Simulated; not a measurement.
# GaN: stable or not

The cell was found from a structure generator's guess, not taken from experiment.

Theory: DFT PBE, scalar-relativistic, plane waves, PAW. Plane waves to 420 eV, a 6×6×8 mesh through Γ for the 8-atom cell and 0.02 eV Gaussian smearing; no spin polarisation.

```cif
data_structure
_symmetry_space_group_name_H-M 'P 1'
_symmetry_Int_Tables_number 1
_cell_length_a 5.5349
_cell_length_b 5.5349
_cell_length_c 3.2141
_cell_angle_alpha 90.000
_cell_angle_beta 90.000
_cell_angle_gamma 90.000
_cell_volume 98.47
loop_
_atom_site_label
_atom_site_type_symbol
_atom_site_fract_x
_atom_site_fract_y
_atom_site_fract_z
_atom_site_occupancy
Ga1 Ga 0.67940 0.67940 0.00000 1
Ga2 Ga 0.17940 0.82060 0.50000 1
Ga3 Ga 0.82060 0.17940 0.50000 1
Ga4 Ga 0.32060 0.32060 0.00000 1
N1 N 0.81780 0.81780 0.50000 1
N2 N 0.18220 0.18220 0.50000 1
N3 N 0.68220 0.31780 0.00000 1
N4 N 0.31780 0.68220 0.00000 1
```

Formation energies are uncorrected and refer to the elements' standard structures at the same level (N₂ as a molecule).

Question: These tests were run: energy against the elements; random kick, then relaxation without symmetry; phonons on a 1×1×2 q mesh; elastic tensor. What do they show?

Answer:

| test | result |
| --- | --- |
| energy against the elements | −0.396 eV/atom |
| random kick, then relaxation without symmetry | returns |
| phonons on a 1×1×2 q mesh | no imaginary mode on the mesh |
| elastic tensor | least eigenvalue 83 GPa |

It fails none of these tests. Other phases of the system weren't compared here, so this isn't yet thermodynamic stability.

The kick test ran on a coarse mesh. The run for the phonons used a 6×6×8 k mesh. The run for the elastic tensor used a 6×6×8 k mesh.

Wall-clock times, where recorded: PBE single point (8 atoms), 1.7 s; PBE cell relaxation (8 atoms), 7.7 s; PBE elastic-constant run (8 atoms), 3.8 min; PBE phonon run, 4.6 min. They ran on 4 threads of Arm Neoverse V1. Launch command: `dft run input.yaml --threads 4 --pin off --max-ram 8192MiB --backend cpu --events-out ev --progress --plain --runs-dir out`. The times give a sense of scale, and aren't a controlled comparison. The hosts were shared with other jobs. The program was a development build.
